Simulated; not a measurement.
**Calculated 17O NMR of the central transition for WO3 at a changed volume**

Cell: a COD entry, relaxed with PBE at fixed cell and then changed (volume scaled by 0.96, ions relaxed).

Space group P4/ncc:1 (No. 130); a = 5.2170, c = 7.7563 Å.

| site | Wyckoff | site symmetry | x | y | z |
| --- | --- | --- | --- | --- | --- |
| W | 4c | 4.. | 0.5000 | 0.0000 | 0.2807 |
| O5 | 8f | ..2 | 0.1952 | 0.8048 | 0.2500 |
| O13 | 4c | 4.. | 0.5000 | 0.0000 | 0.0080 |

One atom of each set is listed.

Computed with an electronic-structure code: DFT, PBE, plane waves and PAW, scalar-relativistic, 420 eV cutoff, Γ-centred 5×5×3 k-points, Fermi–Dirac smearing 0.02 eV.

17O has I = 5/2 and Q = -25.58 mb (Pyykkö 2018); at 9.4 T its Larmor frequency is ν₀ = 54.3 MHz. Only the quadrupole interaction is simulated: positions count from each site's isotropic chemical shift, and J coupling is left out, as are shift anisotropy and dipolar coupling, which fast spinning averages.

Simulated pattern of one O site (fast magic-angle spinning, Gaussian broadening 0.08 kHz):

(offset (kHz), height): (-2.074, 0), (-2.019, 1), (-1.964, 5), (-1.909, 8), (-1.854, 9), (-1.799, 9), (-1.744, 9), (-1.689, 10), (-1.634, 12), (-1.579, 21), (-1.524, 28), (-1.469, 30), (-1.414, 31), (-1.359, 33), (-1.305, 35), (-1.250, 39), (-1.195, 43), (-1.140, 56), (-1.085, 92), (-1.030, 100), (-0.975, 82), (-0.920, 74), (-0.865, 71), (-0.810, 72), (-0.755, 76), (-0.700, 86), (-0.645, 96), (-0.590, 84), (-0.535, 69), (-0.480, 61), (-0.425, 56), (-0.370, 52), (-0.315, 48), (-0.260, 46), (-0.205, 43), (-0.150, 41), (-0.095, 34), (-0.040, 14), (0.015, 1), (0.070, 0)

(1) Which |C_Q| and η does the pattern imply?

## Answers

(1) The pattern spans 1.91 kHz before broadening and its centre of gravity is at -0.824 kHz, which fixes P_Q; the places of the horns and steps fix η. That gives P_Q = 2.73 MHz, |C_Q| = 2.60 MHz and η = 0.55, the values that the calculation gives site O5 (2 W at 1.90 Å, angle 155°). The other sites have |C_Q| = 1.04 MHz. The sign of C_Q can't be read from the pattern.

Without spin–orbit coupling the gradients at and beside W can be off by some per cent, at some sites by more. At this changed cell the PBE pressure is 6 GPa.

The run behind this (16 atoms in its input) needed 34 s on 4 threads of Intel Xeon Platinum 8259CL (Skylake/Cascade Lake), with a peak memory of 0.85 GiB. Launch command: `dft run input.yaml --threads 4 --pin off --max-ram 8192MiB --backend cpu --events-out ev --progress --plain --runs-dir out`. The host was shared, and the program was a development build.
